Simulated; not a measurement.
## Relaxation: BaCu$_{2}$S$_{2}$

input.yaml:

```yaml
crystal:
  lattice:
    - [0.0, 6.33981429, 0.0]
    - [6.33981429, 0.0, 0.0]
    - [3.16990765, 3.16990765, -5.57531415]
  atoms:
    - { symbol: Ba, position: [0.875, 0.125, 0.75] }
    - { symbol: Ba, position: [0.125, 0.875, 0.25] }
    - { symbol: Cu, position: [0.5, 0.5, 0.0], spin: 1.0 }
    - { symbol: Cu, position: [0.5, 0.0, 0.5], spin: 1.0 }
    - { symbol: Cu, position: [0.0, 0.5, 0.0], spin: 1.0 }
    - { symbol: Cu, position: [0.5, 0.5, 0.5], spin: 1.0 }
    - { symbol: S, position: [0.385, 0.135, 0.73] }
    - { symbol: S, position: [0.135, 0.385, 0.23] }
    - { symbol: S, position: [0.615, 0.865, 0.27] }
    - { symbol: S, position: [0.865, 0.615, 0.77] }
kpoints:
  mp_grid: { grid: [4, 4, 4], shift: [0, 0, 0] }
magnetization:
  spin_polarized: true
scf:
  occupations: { method: fermi_dirac }
  lower_state_search: "off"
hamiltonian:
  pseudopotentials: { kind: paw }
  xc: pbe
  hubbard:
    projectors: all-electron-ortho-atomic
    sites: [{ species: Cu, l: d, u_eff: 3.63 }]
basis:
  ecutwfc: 420
  fft_grid_basis: typed
relax:
  max_steps: 80
  cell: { p_target: 0.0 }
  f_tol: 0.03
output:
  forces: true
  stress: true
  eigenvalues: true
  bader: true
  populations: true
  elf: true
  write_potential: true
  volumetric_format: npy
  dos:
    e_range: [-12, 8]
    de: 0.05
    projected: { site_lists: { Ba: [Ba], Cu: [Cu], S: [S] } }
checkpoint:
  read: saved_state
```

The command:

```bash
dft run input.yaml --threads 2 --pin off --max-ram 4096MiB --backend cpu --events-out ev --progress --plain --runs-dir out
```

Origin of the cell: a known structure type with other elements, at an estimated volume, so it need not be a known compound.

The smearing width isn't typed, so it takes its default of 0.1 eV.

The saved state is a converged single point of the same cell.

Steps («new basis» is an SCF on plane waves selected anew at the same cell):

```json
{"step": "1", "ΔF (meV/atom)": "0.0", "max force component (eV/Å)": "1.395", "P (GPa)": "11.36", "volume (Å³)": "224.09", "SCF iterations": "14", "step was": "accepted"}
{"step": "2", "ΔF (meV/atom)": "-111.0", "max force component (eV/Å)": "0.604", "P (GPa)": "3.68", "volume (Å³)": "244.90", "SCF iterations": "10", "step was": "accepted"}
{"step": "3", "ΔF (meV/atom)": "-134.2", "max force component (eV/Å)": "0.094", "P (GPa)": "0.63", "volume (Å³)": "254.24", "SCF iterations": "9", "step was": "accepted"}
{"step": "4", "ΔF (meV/atom)": "-136.6", "max force component (eV/Å)": "0.027", "P (GPa)": "-0.08", "volume (Å³)": "255.93", "SCF iterations": "7", "step was": "accepted"}
{"step": "5", "ΔF (meV/atom)": "-137.0", "max force component (eV/Å)": "0.031", "P (GPa)": "0.04", "volume (Å³)": "254.97", "SCF iterations": "7", "step was": "accepted"}
{"step": "6", "ΔF (meV/atom)": "-137.0", "max force component (eV/Å)": "0.002", "P (GPa)": "0.00", "volume (Å³)": "254.87", "SCF iterations": "6", "step was": "accepted"}
{"step": "7", "ΔF (meV/atom)": "-138.1", "max force component (eV/Å)": "0.003", "P (GPa)": "0.08", "volume (Å³)": "254.87", "SCF iterations": "10", "step was": "new basis"}
{"step": "8", "ΔF (meV/atom)": "-138.1", "max force component (eV/Å)": "0.000", "P (GPa)": "0.01", "volume (Å³)": "255.20", "SCF iterations": "6", "step was": "accepted"}
{"step": "9", "ΔF (meV/atom)": "-138.1", "max force component (eV/Å)": "0.000", "P (GPa)": "0.01", "volume (Å³)": "255.20", "SCF iterations": "7", "step was": "new basis"}
```

Step 1, with forces in eV/Å:

```xyz
10
Lattice="0.000 6.340 0.000 6.340 0.000 0.000 3.170 3.170 -5.575" Properties=species:S:1:pos:R:3:forces:R:3 pbc="T T T" step=1
Ba    3.170    7.925   -4.181    0.000    0.000    0.000
Ba    6.340    1.585   -1.394    0.000    0.000    0.000
Cu    3.170    3.170    0.000    0.000    0.000    0.000
Cu    1.585    4.755   -2.788    0.000    0.000    0.000
Cu    3.170    0.000    0.000    0.000    0.000    0.000
Cu    4.755    4.755   -2.788    0.000    0.000    0.000
S     3.170    4.755   -4.070    0.000    0.000   -1.395
S     3.170    1.585   -1.282    0.000    0.000   -1.395
S     6.340    4.755   -1.505    0.000    0.000    1.395
S     6.340    7.925   -4.293    0.000    0.000    1.395
```

Step 2, with forces in eV/Å:

```xyz
10
Lattice="0.000 6.474 0.000 6.474 0.000 0.000 3.237 3.237 -5.844" Properties=species:S:1:pos:R:3:forces:R:3 pbc="T T T" step=2
Ba    3.237    8.092   -4.383    0.000    0.000    0.000
Ba    6.474    1.618   -1.461    0.000    0.000    0.000
Cu    3.237    3.237    0.000    0.000    0.000    0.000
Cu    1.618    4.855   -2.922    0.000    0.000    0.000
Cu    3.237    0.000    0.000    0.000    0.000    0.000
Cu    4.855    4.855   -2.922    0.000    0.000    0.000
S     3.237    4.855   -4.273    0.000    0.000   -0.604
S     3.237    1.618   -1.352    0.000    0.000   -0.604
S     6.474    4.855   -1.570    0.000    0.000    0.604
S     6.474    8.092   -4.492    0.000    0.000    0.604
```

Step 3, with forces in eV/Å:

```xyz
10
Lattice="0.000 6.494 0.000 6.494 0.000 0.000 3.247 3.247 -6.029" Properties=species:S:1:pos:R:3:forces:R:3 pbc="T T T" step=3
Ba    3.247    8.117   -4.522    0.000    0.000    0.000
Ba    6.494    1.623   -1.507    0.000    0.000    0.000
Cu    3.247    3.247    0.000    0.000    0.000    0.000
Cu    1.623    4.870   -3.015    0.000    0.000    0.000
Cu    3.247    0.000    0.000    0.000    0.000    0.000
Cu    4.870    4.870   -3.015    0.000    0.000    0.000
S     3.247    4.870   -4.434    0.000    0.000   -0.094
S     3.247    1.623   -1.419    0.000    0.000   -0.094
S     6.494    4.870   -1.596    0.000    0.000    0.094
S     6.494    8.117   -4.610    0.000    0.000    0.094
```

Step 4, with forces in eV/Å:

```xyz
10
Lattice="0.000 6.467 0.000 6.467 0.000 0.000 3.233 3.233 -6.120" Properties=species:S:1:pos:R:3:forces:R:3 pbc="T T T" step=4
Ba    3.233    8.084   -4.590    0.000    0.000    0.000
Ba    6.467    1.617   -1.530    0.000    0.000    0.000
Cu    3.233    3.233    0.000    0.000    0.000    0.000
Cu    1.617    4.850   -3.060    0.000    0.000    0.000
Cu    3.233    0.000    0.000    0.000    0.000    0.000
Cu    4.850    4.850   -3.060    0.000    0.000    0.000
S     3.233    4.850   -4.509    0.000    0.000    0.027
S     3.233    1.617   -1.449    0.000    0.000    0.027
S     6.467    4.850   -1.611    0.000    0.000   -0.027
S     6.467    8.084   -4.671    0.000    0.000   -0.027
```

Step 5, with forces in eV/Å:

```xyz
10
Lattice="0.000 6.435 0.000 6.435 0.000 0.000 3.217 3.217 -6.157" Properties=species:S:1:pos:R:3:forces:R:3 pbc="T T T" step=5
Ba    3.217    8.044   -4.618    0.000    0.000    0.000
Ba    6.435    1.609   -1.539    0.000    0.000    0.000
Cu    3.217    3.217    0.000    0.000    0.000    0.000
Cu    1.609    4.826   -3.079    0.000    0.000    0.000
Cu    3.217    0.000    0.000    0.000    0.000    0.000
Cu    4.826    4.826   -3.079    0.000    0.000    0.000
S     3.217    4.826   -4.534    0.000    0.000   -0.031
S     3.217    1.609   -1.455    0.000    0.000   -0.031
S     6.435    4.826   -1.624    0.000    0.000    0.031
S     6.435    8.044   -4.703    0.000    0.000    0.031
```

Step 9, with forces in eV/Å:

```xyz
10
Lattice="0.000 6.430 0.000 6.430 0.000 0.000 3.215 3.215 -6.172" Properties=species:S:1:pos:R:3:forces:R:3 pbc="T T T" step=9
Ba    3.215    8.038   -4.629    0.000    0.000    0.000
Ba    6.430    1.608   -1.543    0.000    0.000    0.000
Cu    3.215    3.215    0.000    0.000    0.000    0.000
Cu    1.608    4.823   -3.086    0.000    0.000    0.000
Cu    3.215    0.000    0.000    0.000    0.000    0.000
Cu    4.823    4.823   -3.086    0.000    0.000    0.000
S     3.215    4.823   -4.547    0.000    0.000    0.000
S     3.215    1.608   -1.461    0.000    0.000    0.000
S     6.430    4.823   -1.626    0.000    0.000    0.000
S     6.430    8.038   -4.712    0.000    0.000    0.000
```

* Free energy lowered by: 138.1 meV/atom
* Volume change: 13.88 %
* Final pressure: 0.01 GPa
* Relaxation steps listed: 9
* Gap on the mesh: 2.10 eV

Caveats: a starting moment was lost; the relaxation held the start's symmetry, so the end may be a saddle point.

Time: 4.7 min on 2 threads of Arm Neoverse V1 (shared host), peak memory 0.94 GiB, from a saved density.
